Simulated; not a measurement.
Crystal: CoTe2.

```
Co Te
1.0
     3.84906    0.00000    0.00000
    -1.92453    3.33339    0.00000
     0.00000    0.00000    6.20934
Co Te
1 2
Direct
  0.00000 0.00000 0.00000
  0.33333 0.66667 0.25200
  0.66667 0.33333 0.74800
```

Measurements of this composition are mostly on another form, of space group No. 58.

Base run:

| Item | Value |
| --- | --- |
| Program | unnamed code |
| Functional | r2SCAN |
| Potentials or basis | built-in PAW |
| Cutoff | 500 eV (not typed: the program's choice for these potentials) |
| k mesh | 6 × 6 × 3 |
| Occupations | gaussian, width 0.05 eV |
| Spin | collinear spin, ferromagnetic start |
| Starting moments | [2.0, 0.0, 0.0] μB |
| Hubbard terms | Co d U = 6 eV |

Its results: band gap on the k mesh none (metal or under the smearing width); pressure 1.5 GPa; net moment 1.46 μB per cell; site moments Co +2.47; Te -0.30 μB; largest force 0.068 eV/Å.

**Question.** The run is repeated on the same cell with these changes: functional from r2SCAN to PBEsol; cutoff from 500 eV (not typed: the program's choice for these potentials) to 420 eV (not typed: the program's choice for these potentials); hubbard terms from Co d U = 6 eV to Co d U = 3 eV. What comes out?

**Answer.** Band gap on the k mesh none (metal or under the smearing width); pressure -6.6 GPa; net moment 1.68 μB per cell; site moments Co +1.90; Te -0.08 μB; largest force 0.757 eV/Å.

Several settings changed at once, so the effect can't be laid on one alone.

Caveats: the magnetic or orbital state may not be the lowest; a cell with one magnetic atom can't hold antiferromagnetic order, which such compounds often take; the PAW data sets come from PBE, with cores solved anew for the run's functional, which leaves a small shift of forces and pressure; the U is typed as a test and isn't derived for this compound; this functional lacks dispersion, which binds the layers, so the pressure and a relaxed spacing across them are unreliable (some runs).

Wall-clock times with 3 atoms in the input: PBEsol+U single point, 43 s; r2SCAN+U single point, 93 s. They ran on 2 threads of Arm Neoverse V1. Launch command: `dft run input.yaml --threads 2 --pin off --max-ram 5632MiB --backend cpu --events-out ev --progress --plain --runs-dir out`. Each time covers all that its run computed. The hosts were shared, and the program was a development build.
